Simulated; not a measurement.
Computed with DFT PBE, scalar-relativistic, plane waves, PAW. All cells share a 420 eV cutoff and Γ-centred k meshes spaced at most about 0.3 Å⁻¹ (about 0.25 or finer for metals, 2π included). No spin polarisation.

These are static total energies at zero pressure.

Compare these two cells of Si2F3, each relaxed at this level.

1.

```
CELL_PARAMETERS angstrom
2.50535 -1.32298 0.00000
2.50535 1.32298 0.00000
-1.21392 0.00000 10.00389
ATOMIC_POSITIONS crystal
Si 0.45343 0.45343 0.30786
Si 0.54657 0.54657 0.69214
F 0.00000 0.00000 0.50000
F 0.08168 0.08168 0.83699
F 0.91832 0.91832 0.16301
```

2.

```
CELL_PARAMETERS angstrom
2.42745 1.40149 3.65702
-2.42745 1.40149 3.65702
0.00000 -2.80298 3.65702
ATOMIC_POSITIONS crystal
Si 0.72086 0.72086 0.72086
Si 0.27914 0.27914 0.27914
F 0.50000 0.00000 0.00000
F 0.00000 0.50000 0.00000
F 0.00000 0.00000 0.50000
```

Problem. Which is lower in energy, and by how much?

Solution. Cell 2 is lower, by 255 meV/atom. Cell 1 has space group C2/m (No. 12), 13.3 Å³/atom and no gap on its mesh; cell 2 has space group R-3m (No. 166), 14.9 Å³/atom and no gap. Counting F atoms around Si (those within 1.25 times the shortest such distance or 1.15 times the sum of covalent radii, 1.27 where that leaves under three; a plus sign parts nearer from farther groups), cell 1 has Si 2+2 and cell 2 has Si 3. In cell 1, Si has 2 F at 1.96 Å and 2 F at 2.33 Å; F on a site of symmetry 2/m is surrounded by 4 Si at 2.33 Å and 2 F at 2.65 Å; F on a site of symmetry m is surrounded by 2 Si at 1.96 Å. In cell 2, Si is surrounded by 3 F at 1.87 Å; F is surrounded by 2 Si at 1.87 Å and 4 F at 2.43 Å. Both come from invented guesses.

Weakly bound directions are ill-defined at this level, which has no dispersion term (C2/m, R-3m), and this can change margins and order among such cells. In C2/m, R-3m an odd number of electrons in the primitive cell allows no gap without spin; a larger cell or a magnetic state could open one. A magnetic state wasn't ruled out in cells without spin, among them C2/m, R-3m. Cells relaxed within their symmetry can be saddle points.
